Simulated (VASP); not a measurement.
# Hf5N4 in VASP: single point with r2SCAN

Aim: the single point of Hf5N4 with r2SCAN.

All numbers are computed with VASP 6.6.1; they aren't measurements. Logs are shortened: lines on timing, memory, paths and dates and some standing lists are left out, and cuts for length are marked.

## Step 1: The slab as given

The cell holds a slab with vacuum, 9 atoms: a = 3.183 Å, b = 3.183 Å, c = 25.396 Å, α = 90.00°, β = 90.00°, γ = 120.00°.

## Step 2: Single point, r2SCAN

File POSCAR:

```
Hf5N4
1.0
    3.1830776067      0.0000000000      0.0000000000
   -1.5915388034      2.7566260697      0.0000000000
    0.0000000000      0.0000000000     25.3958879309
Hf N
5 4
Direct
    0.3333333333      0.6666666667      0.2953234012
    0.0000000000      0.0000000000      0.3976617006
    0.6666666667      0.3333333333      0.5000000000
    0.3333333333      0.6666666667      0.6023382994
    0.0000000000      0.0000000000      0.7046765988
    0.6666666667      0.3333333333      0.3464925509
    0.3333333333      0.6666666667      0.4488308503
    0.0000000000      0.0000000000      0.5511691497
    0.6666666667      0.3333333333      0.6535074491
```

File INCAR.step1:

```
PREC = Accurate
ENCUT = 520
ISMEAR = 0
SIGMA = 0.1
LREAL = F
LASPH = T
NELM = 60
LDIPOL = T
IDIPOL = 3
DIPOL = 0.5 0.5 0.500
NBANDS = 45
GGA = PE
ALGO = Normal
EDIFF = 1E-4
LWAVE = T
LCHARG = F
```

File INCAR.step2:

```
PREC = Accurate
ENCUT = 520
EDIFF = 1E-6
ISMEAR = 0
SIGMA = 0.1
LREAL = F
LASPH = T
NELM = 60
ALGO = Normal
ISIF = 2
LWAVE = F
LCHARG = F
LDIPOL = T
IDIPOL = 3
DIPOL = 0.5 0.5 0.500
METAGGA = R2SCAN
LMIXTAU = T
NBANDS = 45
ISTART = 1
```

File KPOINTS:

```
Automatic mesh
0
Gamma
  12 12 1
```

Potentials or basis: VASP PAW PBE potentials, release 64 (Hf_pv, N).

Command:

```sh
cat potpaw_PBE.64/Hf_pv/POTCAR potpaw_PBE.64/N/POTCAR > POTCAR
cp INCAR.step1 INCAR
mpirun -np 1 vasp_std > vasp.out
cp INCAR.step2 INCAR
mpirun -np 1 vasp_std > vasp.out
```

OUTCAR:

```text
PREC = Accurate
   ENCUT = 520
   EDIFF = 1E-6
   ISMEAR = 0
   LREAL = F
   LASPH = T
   NELM = 60
   ISIF = 2
   METAGGA = R2SCAN
   ISTART = 1

 ion  position               nearest neighbor table
   1  0.333  0.667  0.295-   6 2.25   6 2.25   6 2.25   2 3.18   2 3.18   2 3.18
   2  0.000  0.000  0.398-   6 2.25   7 2.25   6 2.25   7 2.25   6 2.25   7 2.25   1 3.18   3 3.18
                             1 3.18   3 3.18   1 3.18   3 3.18
   3  0.667  0.333  0.500-   7 2.25   8 2.25   7 2.25   8 2.25   8 2.25   7 2.25   4 3.18   2 3.18
                             4 3.18   2 3.18   2 3.18   4 3.18
   4  0.333  0.667  0.602-   9 2.25   8 2.25   9 2.25   8 2.25   8 2.25   9 2.25   3 3.18   5 3.18
                             3 3.18   5 3.18   5 3.18   3 3.18
   5  0.000  0.000  0.705-   9 2.25   9 2.25   9 2.25   4 3.18   4 3.18   4 3.18
   6  0.667  0.333  0.346-   1 2.25   2 2.25   1 2.25   2 2.25   2 2.25   1 2.25
   7  0.333  0.667  0.449-   3 2.25   2 2.25   3 2.25   2 2.25   2 2.25   3 2.25
   8  0.000  0.000  0.551-   3 2.25   4 2.25   3 2.25   4 2.25   3 2.25   4 2.25
   9  0.667  0.333  0.654-   4 2.25   5 2.25   4 2.25   5 2.25   5 2.25   4 2.25

  LATTYP: Found a hexagonal cell.
 ALAT       =     3.1830776067
 C/A-ratio  =     7.9784067713

  Lattice vectors:

 A1 = (   3.1830776067,   0.0000000000,   0.0000000000)
 A2 = (  -1.5915388034,   2.7566260697,   0.0000000000)
 A3 = (   0.0000000000,   0.0000000000,  25.3958879309)

Analysis of symmetry for initial positions (statically):
=====================================================================
 Subroutine PRICEL returns:
 Original cell was already a primitive cell.

 Routine SETGRP: Setting up the symmetry group for a
 hexagonal supercell.

 Subroutine GETGRP returns: Found 12 space group operations
 (whereof  6 operations were pure point group operations)
 out of a pool of 24 trial point group operations.

The static configuration has the point symmetry C_3v.
 The point group associated with its full space group is D_3d.

Analysis of symmetry for dynamics (positions and initial velocities):
=====================================================================
 Subroutine PRICEL returns:
 Original cell was already a primitive cell.

 Routine SETGRP: Setting up the symmetry group for a
 hexagonal supercell.

 Subroutine GETGRP returns: Found 12 space group operations
 (whereof  6 operations were pure point group operations)
 out of a pool of 24 trial point group operations.

The dynamic configuration has the point symmetry C_3v.
 The point group associated with its full space group is D_3d.

 Subroutine INISYM returns: Found 12 space group operations
 (whereof  6 operations are pure point group operations),
 and found     1 'primitive' translations

----------------------------------------------------------------------------------------

                                     Primitive cell

  volume of cell :     222.8376

  direct lattice vectors                    reciprocal lattice vectors
     3.183077607  0.000000000  0.000000000     0.314161363  0.181381148  0.000000000
    -1.591538803  2.756626070  0.000000000     0.000000000  0.362762295  0.000000000
     0.000000000  0.000000000 25.395887931     0.000000000  0.000000000  0.039376453

  length of vectors
     3.183077607  3.183077607 25.395887931     0.362762295  0.362762295  0.039376453

  position of ions in fractional coordinates (direct lattice)
     0.333333333  0.666666667  0.295323401
     0.000000000  0.000000000  0.397661701
     0.666666667  0.333333333  0.500000000
     0.333333333  0.666666667  0.602338299
     0.000000000  0.000000000  0.704676599
     0.666666667  0.333333333  0.346492551
     0.333333333  0.666666667  0.448830850
     0.000000000  0.000000000  0.551169150
     0.666666667  0.333333333  0.653507449

  ion indices of the primitive-cell ions
   primitive index   ion index
                 1           1
                 2           2
                 3           3
                 4           4
                 5           5
                 6           6
                 7           7
                 8           8
                 9           9

----------------------------------------------------------------------------------------

 KPOINTS: Automatic mesh

Automatic generation of k-mesh.
 Grid dimensions read from file:
 generate k-points for:   12   12    1

 Generating k-lattice:

  Cartesian coordinates                     Fractional coordinates (reciprocal lattice)
     0.026180114  0.015115096  0.000000000     0.083333333  0.000000000  0.000000000
     0.000000000  0.030230191  0.000000000     0.000000000  0.083333333  0.000000000
     0.000000000  0.000000000  0.039376453     0.000000000  0.000000000  1.000000000

  Length of vectors
     0.030230191  0.030230191  0.039376453

  Shift w.r.t. Gamma in fractional coordinates (k-lattice)
     0.000000000  0.000000000  0.000000000

 Subroutine IBZKPT returns following result:
 ===========================================

 Found     19 irreducible k-points:

 Following reciprocal coordinates:
            Coordinates               Weight
  0.000000  0.000000  0.000000      1.000000
  0.083333 -0.000000  0.000000      6.000000
  0.166667  0.000000  0.000000      6.000000
  0.250000 -0.000000  0.000000      6.000000
  0.333333  0.000000  0.000000      6.000000
  0.416667 -0.000000  0.000000      6.000000
[... 11 lines left out ...]
  0.333333  0.250000  0.000000     12.000000
  0.333333  0.333333  0.000000      2.000000
   k-points           NKPTS =     19   k-points in BZ     NKDIM =     19   number of bands    NBANDS=     45
   number of dos      NEDOS =    301   number of ions     NIONS =      9
   total plane-waves  NPLWV = 110592
   dimension x,y,z NGX =    24 NGY =   24 NGZ =  192
   dimension x,y,z NGXF=    48 NGYF=   48 NGZF=  384
   ions per type =               5   4
   NGX,Y,Z   is equivalent  to a cutoff of  12.53, 12.53, 12.57 a.u.
   NGXF,Y,Z  is equivalent  to a cutoff of  25.07, 25.07, 25.14 a.u.
 SYSTEM =  unknown system
   PREC   = accura    normal or accurate (medium, high low for compatibility)
   ISTART =      1    job   : 0-new  1-cont  2-samecut
   ICHARG =      0    charge: 1-file 2-atom 10-const
   ISPIN  =      1    spin polarized calculation?
   LNONCOLLINEAR =      F non collinear calculations
   LSORBIT =      F    spin-orbit coupling
   LASPH  =      T    aspherical Exc in radial PAW
   ENCUT  =  520.0 eV  38.22 Ry    6.18 a.u.   5.92  5.92 47.22*2*pi/ulx,y,z
   NELM   =     60;   NELMIN=  2; NELMDL=  0     # of ELM steps
   EDIFF  = 0.1E-05   stopping-criterion for ELM
   LREAL  =      F    real-space projection
   EDIFFG = 0.1E-04   stopping-criterion for IOM
   NSW    =      0    number of steps for IOM
   IBRION =     -1    ionic relax: 0-MD 1-quasi-New 2-CG
   NFREE  =      0    steps in history (QN), initial steepest desc. (CG)
   ISIF   =      2    stress and relaxation
   ISYM   =      2    0-nonsym 1-usesym 2-fastsym
   POTIM  = 0.5000    time-step for ionic-motion
   TEBEG  =    0.0;   TEEND  =   0.0 temperature during run
   PSTRESS=    0.0 pullay stress
   NELECT =      70.0000    total number of electrons
   NUPDOWN=      -1.0000    fix difference up-down
   EMIN   =  10.00;   EMAX   =-10.00  energy-range for DOS
   EFERMI =   0.00;   METHOD = LEGACY
   ISMEAR =     0;   SIGMA  =   0.10  broadening in eV -4-tet -1-fermi 0-gaus
   EFERMI_NEDOS =   21; number of points for ismear=-14 and -15
   IALGO  =     38    algorithm
   IMIX   =      4    mixing-type and parameters
     AMIX     =   0.40;   BMIX     =  1.00
     AMIX_MAG =   1.60;   BMIX_MAG =  1.00
  volume/ion in A,a.u.               =      24.76       167.09
  Fermi-wavevector in a.u.,A,eV,Ry     =   1.112871  2.103021 16.850558  1.238481
  Thomas-Fermi vector in A             =   2.249449
   LORBIT       =      0    0 simple, 1 ext, 2 COOP (PROOUT), +10 PAW based schemes
   METAGGA = R2SCAN    functional components
   LHFCALC =     F    Hartree Fock is set to
   AEXX    =    0.0000 exact exchange contribution
   IVDW    =     0    specifies the selected vdW correction
   LEPSILON=     F    determine dielectric tensor
   LRPA    =     F    only Hartree local field effects (RPA)
 non-spin polarized calculation
 Gauss-broadening in eV      SIGMA  =   0.10
  energy-cutoff  :      520.00
  volume of cell :      222.84
 maximum number of plane-waves:      6037
 NGX is ok and might be reduce to    24
   NGX = 11   NGY = 11   NGZ = 95

 dipolmoment           0.000000      0.000000      0.000000 electrons x Angstroem

 number of electron      70.0000014 magnetization

 dipolmoment           0.000000      0.000000     -0.000000 electrons x Angstroem

 Free energy of the ion-electron system (eV)
  ---------------------------------------------------
  ext. energy  EPLUGINS =         0.00000000
  ---------------------------------------------------
  free energy    TOTEN  =      -275.72018755 eV

  energy without entropy =     -275.68864933  energy(sigma->0) =     -275.70441844

 E-fermi :   1.8261     XC(G=0):  -7.5467

 val. band max:        1.7922329160   @ k =   0.0000   0.0000   0.0000
 cond. band min:       1.8660505956   @ k =   0.3333   0.2500   0.0000
 fundamental gap:      0.0738176796
 Fermi energy:         1.8261352814

 k-point     1 :       0.0000    0.0000    0.0000
  band No.  band energies     occupation
      1     -31.5722      2.00000
      2     -31.2635      2.00000
      3     -30.9764      2.00000
      4     -30.7758      2.00000
      5     -30.7758      2.00000
      6     -30.6677      2.00000
[... 37 lines left out ...]
     44       4.1749      0.00000
     45       4.2603      0.00000

 k-point     2 :       0.0833   -0.0000    0.0000
  band No.  band energies     occupation
      1     -31.5501      2.00000
      2     -31.2540      2.00000
      3     -30.9832      2.00000
      4     -30.8240      2.00000
      5     -30.7900      2.00000
      6     -30.7350      2.00000
[... 37 lines left out ...]
     44       4.1871      0.00000
     45       4.2637      0.00000

 k-point     3 :       0.1667    0.0000    0.0000
  band No.  band energies     occupation
      1     -31.4892      2.00000
      2     -31.2397      2.00000
      3     -31.0326      2.00000
      4     -30.9335      2.00000
      5     -30.8798      2.00000
      6     -30.8279      2.00000
[... 37 lines left out ...]
     44       4.2788      0.00000
     45       4.6558      0.00000

 k-point     4 :       0.2500   -0.0000    0.0000
  band No.  band energies     occupation
      1     -31.4097      2.00000
      2     -31.2923      2.00000
      3     -31.1394      2.00000
      4     -31.0830      2.00000
      5     -30.9919      2.00000
      6     -30.8779      2.00000
[... 661 lines left out ...]
     44       5.7667      0.00000
     45       5.8902      0.00000

 k-point    18 :       0.3333    0.2500    0.0000
  band No.  band energies     occupation
      1     -31.4698      2.00000
      2     -31.3668      2.00000
      3     -31.3042      2.00000
      4     -31.2178      2.00000
      5     -31.1001      2.00000
      6     -31.0504      2.00000
[... 37 lines left out ...]
     44       5.6356      0.00000
     45       5.7418      0.00000

 k-point    19 :       0.3333    0.3333    0.0000
  band No.  band energies     occupation
      1     -31.3790      2.00000
      2     -31.3790      2.00000
      3     -31.3155      2.00000
      4     -31.1979      2.00000
      5     -31.1607      2.00000
      6     -31.1607      2.00000
[... 37 lines left out ...]
     44       5.6289      0.00000
     45       5.6289      0.00000

------------------------ aborting loop because EDIFF is reached ----------------------------------------

 vacuum level on the upper side and lower side of the slab       (xc-potential included)        -0.014        -0.014

  FORCE on cell =-STRESS in cart. coord.  units (eV):
  Direction    XX          YY          ZZ          XY          YZ          ZX
  --------------------------------------------------------------------------------------
  -------------------------------------------------------------------------------------
  Total       -1.5438164     -1.5438164     -0.0965914      0.0000000     -0.0000000      0.0000000
  in kB      -11.0998660    -11.0998660     -0.6944813      0.0000000     -0.0000000      0.0000000
  external PRESSURE =      -7.6314044 kB  Pullay stress =       0.0000000 kB

 VOLUME and BASIS-vectors are now :
 -----------------------------------------------------------------------------
  energy-cutoff  :      520.00
  volume of cell :      222.84
      direct lattice vectors                 reciprocal lattice vectors
     3.183077607  0.000000000  0.000000000     0.314161363  0.181381148  0.000000000
    -1.591538803  2.756626070  0.000000000     0.000000000  0.362762295  0.000000000
     0.000000000  0.000000000 25.395887931     0.000000000  0.000000000  0.039376453

 POSITION                                       TOTAL-FORCE (eV/Angst)
 -----------------------------------------------------------------------------------
     -0.00000      1.83775      7.50000        -0.000000     -0.000000      0.156827
      0.00000      0.00000     10.09897         0.000000     -0.000000     -0.872792
      1.59154      0.91888     12.69794         0.000000     -0.000000     -0.000000
     -0.00000      1.83775     15.29692        -0.000000      0.000000      0.872792
      0.00000      0.00000     17.89589         0.000000      0.000000     -0.156827
      1.59154      0.91888      8.79949        -0.000000      0.000000      0.356932
     -0.00000      1.83775     11.39846         0.000000      0.000000      0.050087
      0.00000      0.00000     13.99743        -0.000000     -0.000000     -0.050087
      1.59154      0.91888     16.59640         0.000000     -0.000000     -0.356932
 -----------------------------------------------------------------------------------
    total drift:                               -0.000000      0.000000      0.000000

  FREE ENERGIE OF THE ION-ELECTRON SYSTEM (eV)
  ---------------------------------------------------
  free  energy   TOTEN  =      -275.7201875519 eV

  energy  without entropy=     -275.6886493305  energy(sigma->0) =     -275.70441844

 vacuum level on the upper side and lower side of the slab         6.383         6.383
```

It took 14 min on 1 thread of Intel Xeon 6975P-C (Granite Rapids), shared host; peak memory 0.46 GiB.

Results:

| Item | Value |
| --- | --- |
| Free energy | -275.7202 eV |
| Largest force | 0.873 eV/Å |
| Band gap on the k mesh | none (metal or under the smearing width) |

Forces in eV/Å, atoms in the order of the input:
```
Hf   0.000  0.000  0.157
Hf   0.000  0.000 -0.873
Hf   0.000  0.000  0.000
Hf   0.000  0.000  0.873
Hf   0.000  0.000 -0.157
N    0.000  0.000  0.357
N    0.000  0.000  0.050
N    0.000  0.000 -0.050
N    0.000  0.000 -0.357
```

Caveat: the PAW data sets were made with another functional, which shifts forces and pressure a little.
